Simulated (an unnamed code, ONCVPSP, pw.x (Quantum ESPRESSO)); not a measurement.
## From atom to crystal: ONCV potential for Ta (Z = 73)

```
Element                 : tantalum
Generator               : ONCVPSP 4.0.1.1 (patched build)
Type                    : optimised norm-conserving Vanderbilt (ONCV)
Functional              : LDA (Perdew-Wang 92)
Relativity              : scalar-relativistic
Frozen core             : [Kr] 4d10 4f14
Valence charge          : 13
Reference configuration : 5s2 5p6 5d3 6s1 (charge +1)
Partial waves           : 5s+6s: rc 1.70 bohr, ncon 3, nbas 6, qcut 5.7 1/bohr, 2 projectors; 5p: rc 1.95 bohr, ncon 4, nbas 9, qcut 6 1/bohr, 1 projector; 5d: rc 2.05 bohr, ncon 3, nbas 8, qcut 4.4 1/bohr, 1 projector
Local potential         : polynomial inside 1.60 bohr (lpopt 3, dvloc0 4 Ha)
Core correction         : Teter function, fcfact 4.25, rcfact 1.6
```

Atomic tests: cutoffs needed: 15 Ha and 59 Ha (the cutoffs (Ha) at which the residual kinetic energy of the hardest occupied pseudo-wave falls to 1 and 0.1 mHa per electron); ghost test: no bound ghost flagged; no localised positive-energy state flagged; largest excitation error: -95 meV (all-electron minus pseudo) for 5s2 5p6 5d1 6s0, out of 4 test configurations.

Crystal test: fcc Ta in pw.x 7.5, no spin, 14³ k-points, Fermi–Dirac smearing 0.01 Ry, cutoffs 140/560 Ry. The reference is all-electron LAPW (unnamed code) with the same functional, mesh and smearing; V0 and B0 come from Birch–Murnaghan fits to the pressures at five volumes. Errors are pseudo minus all-electron; Δ is the rms difference of the E(V) curves that follow from these fits, minima aligned, over ±6 % about the mean V0. Mesh and smearing are coarse, so the numbers serve the comparison and aren't converged zero-temperature values; the lattice is a test structure that the element need not adopt.

All-electron: a0 = 4.141 Å (V0 = 17.76 Å³/atom), B0 = 207.3 GPa.

Problem. How far does the potential miss the all-electron equation of state?

Solution. mean pressure error (GPa): -3.43; a0 (Å): 4.118; a0 error (%): -0.56; B0 error (%): +1.3; Δ (meV/atom): 13.6. This is a poor potential for the solid.

| V (Å³/atom) | P all-electron (GPa) | P pseudo (GPa) |
| --- | --- | --- |
| 16.944 | 10.56 | 6.61 |
| 17.390 | 4.48 | 0.81 |
| 17.836 | -0.93 | -4.34 |
| 18.282 | -5.75 | -8.92 |
| 18.728 | -10.03 | -13.00 |

Problem. At the middle volume, how do free energy and pressure move when the wave cutoff is lowered (ecutrho kept at four times it)?

Solution.

```tsv
cutoff (Ry)	shift of F (meV/atom)	shift of P (GPa)
63	+27.0	+0.02
84	+16.5	-0.16
112	+7.8	-0.40
```

The run at the middle volume (104 k-points, 8 iterations) took about 2.3 min on one core of a shared host (Neoverse-N1, 64 threads, 124 GiB, load 56).
